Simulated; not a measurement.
The calculation used DFT PBE, scalar-relativistic, plane waves, PAW. All cells share a 420 eV cutoff and Γ-centred k meshes spaced about 0.3 Å⁻¹ or finer (0.25 for metals, 2π included). No spin polarisation.

These are static total energies at zero pressure.

Compare these two cells of Zn₂CdSeS₂, each relaxed at this level.

A. Space group Imm2 (No. 44), orthorhombic, a = 3.990 Å, b = 12.136 Å, c = 5.702 Å. Around Zn lie 3 S at 2.36–2.39 Å and 1 Se at 2.48 Å; around Cd lie 2 S at 2.57 Å and 2 Se at 2.64 Å; around Se lie 2 Zn at 2.48 Å and 2 Cd at 2.64 Å; S is surrounded by 3 Zn at 2.36–2.39 Å and 1 Cd at 2.57 Å.

B. Space group Cmc2_1 (No. 36), orthorhombic, a = 12.145 Å, b = 6.954 Å, c = 6.536 Å. Zn has 3 S at 2.36–2.37 Å and 1 Se at 2.49 Å; Cd is surrounded by 2 S at 2.57 Å and 2 Se at 2.67 Å; Se is surrounded by 2 Zn at 2.49 Å and 2 Cd at 2.67 Å; S is surrounded by 3 Zn at 2.36–2.37 Å and 1 Cd at 2.57 Å.

Question: Which form is favoured at zero pressure, and by what margin per atom?

Answer: B is lower, by 10 meV/atom. A has space group Imm2 (No. 44), 23.0 Å³/atom and a gap of 1.11 eV on its mesh; B has space group Cmc2_1 (No. 36), 23.0 Å³/atom and a gap of 1.38 eV. Both come from trial cells of a structure search.

Kohn–Sham gaps at this level usually fall short of measured ones. With atoms moved at random, B came back. A had no clear such test and can be a saddle point.

Of two of the runs behind this (PBE cell relaxation; inputs of 6 to 12 atoms), the shorter took 6.5 min of wall time and the longer 9.8 min, on one thread of Intel Xeon at 2.5 GHz (Skylake/Cascade Lake). Launch command: `dft run input.yaml --threads 1 --pin off --max-ram 2560MiB --backend cpu --events-out ev --progress --plain --runs-dir out`. The hosts were shared with other jobs. The program was a development build.
